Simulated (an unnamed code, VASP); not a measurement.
AlHO2 in VASP and in the unnamed code

```
Al H O
1.0
     9.34000    0.00000    0.00000
     0.00000    2.82000    0.00000
     0.00000    0.00000    4.33500
Al H O
4 4 8
Direct
  0.85822 0.25000 0.04889
  0.14178 0.75000 0.95111
  0.64178 0.75000 0.54889
  0.35822 0.25000 0.45111
  0.09434 0.25000 0.42052
  0.90566 0.75000 0.57948
  0.40566 0.75000 0.92052
  0.59434 0.25000 0.07948
  0.19597 0.25000 0.69943
  0.80403 0.75000 0.30057
  0.30403 0.75000 0.19943
  0.69597 0.25000 0.80057
  0.05500 0.25000 0.20045
  0.94500 0.75000 0.79955
  0.44500 0.75000 0.70045
  0.55500 0.25000 0.29955
```

Alike in both runs: task electric field gradients; functional r2SCAN; k mesh 3 × 8 × 5; occupations fermi-dirac, width 0.02 eV; no spin polarisation.

```csv
,VASP,unnamed code
version,VASP 6.6.1,unnamed code
potentials or method,"VASP PAW PBE potentials, release 64 (Al, H, O)","plane-wave PAW, scalar-relativistic"
plane-wave cutoff (eV),520,500
valence electrons in the cell,64,64
```

|  | VASP | unnamed code | unnamed code less VASP |
| --- | --- | --- | --- |
| gap on the k mesh at the Fermi level (eV) | 7.12 | 7.10 | -0.012 |
| pressure (GPa) | 2.6 | 3.1 | +0.46 |
| largest component of the traceless stress (GPa) | 1.23 | 1.59 | +0.362 |
| rms of the force components (eV/Å) | 0.089 | 0.116 | +0.0271 |
| Vzz of the field gradient on the site that differs most (V/Å²) | -6.8 | 6.3 | +13.11 |

Atom by atom the forces differ by 0.037 eV/Å (rms over components).

Caveats: the PAW data sets were made with another functional, which shifts forces and pressure a little (VASP); an odd mesh through Γ misses points on the zone boundary, where band edges often lie. r2SCAN opens gaps a little over a GGA but as a rule still falls short of measured ones.

Cost of the runs:

|  | VASP | unnamed code |
| --- | --- | --- |
| wall time | not given | 13 s |
| run on | 1 core | 1 thread |
| processor | Intel Xeon Platinum 8488C (Sapphire Rapids) | Intel Xeon 6975P-C (Granite Rapids) |
| launch command | `mpirun -np 1 vasp_std > vasp.out` | `dft run input.yaml --threads 1 --pin off --max-ram 2560MiB --backend cpu --events-out ev --progress --plain --runs-dir out` |

Each run was timed once on a host shared with other jobs, which can slow it. A time includes anything else that the run computed. The unnamed code was a development build.
